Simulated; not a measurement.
Theory: DFT PBE, scalar-relativistic, plane waves, PAW. All cells share a 420 eV cutoff and Γ-centred k meshes spaced at most about 0.3 Å⁻¹ (about 0.25 or finer for metals, 2π included). No spin polarisation.

All energies are static (0 K, no zero-point motion).

Two forms of ZnCu2Br3 were relaxed alike.

A.

```cif
data_structure
_symmetry_space_group_name_H-M 'P6/mmm'
_symmetry_Int_Tables_number 191
_cell_length_a 6.4082
_cell_length_b 6.4082
_cell_length_c 4.7392
_cell_angle_alpha 90.000
_cell_angle_beta 90.000
_cell_angle_gamma 120.000
_cell_volume 168.54
loop_
_atom_site_label
_atom_site_type_symbol
_atom_site_symmetry_multiplicity
_atom_site_Wyckoff_symbol
_atom_site_fract_x
_atom_site_fract_y
_atom_site_fract_z
_atom_site_occupancy
Zn1 Zn 1 b 0.00000 0.00000 0.50000 1
Cu1 Cu 2 c 0.33333 0.66667 0.00000 1
Br1 Br 2 d 0.33333 0.66667 0.50000 1
Br2 Br 1 a 0.00000 0.00000 0.00000 1
```

B.

```cif
data_structure
_symmetry_space_group_name_H-M 'P-6m2'
_symmetry_Int_Tables_number 187
_cell_length_a 3.8692
_cell_length_b 3.8692
_cell_length_c 10.1187
_cell_angle_alpha 90.000
_cell_angle_beta 90.000
_cell_angle_gamma 120.000
_cell_volume 131.19
loop_
_atom_site_label
_atom_site_type_symbol
_atom_site_symmetry_multiplicity
_atom_site_Wyckoff_symbol
_atom_site_fract_x
_atom_site_fract_y
_atom_site_fract_z
_atom_site_occupancy
Zn1 Zn 1 a 0.00000 0.00000 0.00000 1
Cu1 Cu 2 g 0.00000 0.00000 0.34603 1
Br1 Br 1 d 0.33333 0.66667 0.50000 1
Br2 Br 2 i 0.66667 0.33333 0.79588 1
```

Question: Which is lower in energy, and by how much?

Answer: B is lower, by 81 meV/atom. A has space group P6/mmm (No. 191), 28.1 Å³/atom and no gap on its mesh; B has space group P-6m2 (No. 187), 21.9 Å³/atom and no gap. Counting Br atoms around Cu and Zn (those within 1.25 times the shortest such distance or 1.15 times the sum of covalent radii; the shortest distance is added where it is long for a bond), A has Zn 2, Cu 2 and B has Zn 6 from 3.0 Å, Cu 6. In A, Zn is surrounded by 2 Br at 2.37 Å; Cu is surrounded by 2 Br at 2.37 Å; around Br on a site of symmetry -6m2 lie 2 Cu at 2.37 Å; 1 more site not described. In B, Zn is surrounded by 6 Br at 3.04 Å, 2 Cu at 3.50 Å and 6 Zn at 3.87 Å; around Cu lie 6 Br at 2.66–2.72 Å, 1 Cu at 3.12 Å and 1 Zn at 3.50 Å; Br on a site of symmetry -6m2 has 6 Cu at 2.72 Å; 1 more site not described. Both come from invented guesses. The lowest form computed isn't among them: it has space group P-62m (No. 189), 28.6 Å³/atom and lies 74 meV/atom below the best shown.

No dispersion correction is applied, so the spacing and binding between layers, chains or molecules are poorly described (P6/mmm), and this can change margins and order among such cells. In such compounds of Cu a zero gap at this level may well be an artefact, since no Hubbard U is applied. In P6/mmm, P-6m2 an odd number of electrons in the primitive cell allows no gap without spin; a larger cell or a magnetic state could open one. A magnetic state wasn't ruled out in cells without spin, among them P6/mmm, P-6m2. Cells relaxed within their symmetry can be saddle points. Some candidate types were left out of the draw beforehand, so a known form may be missing.
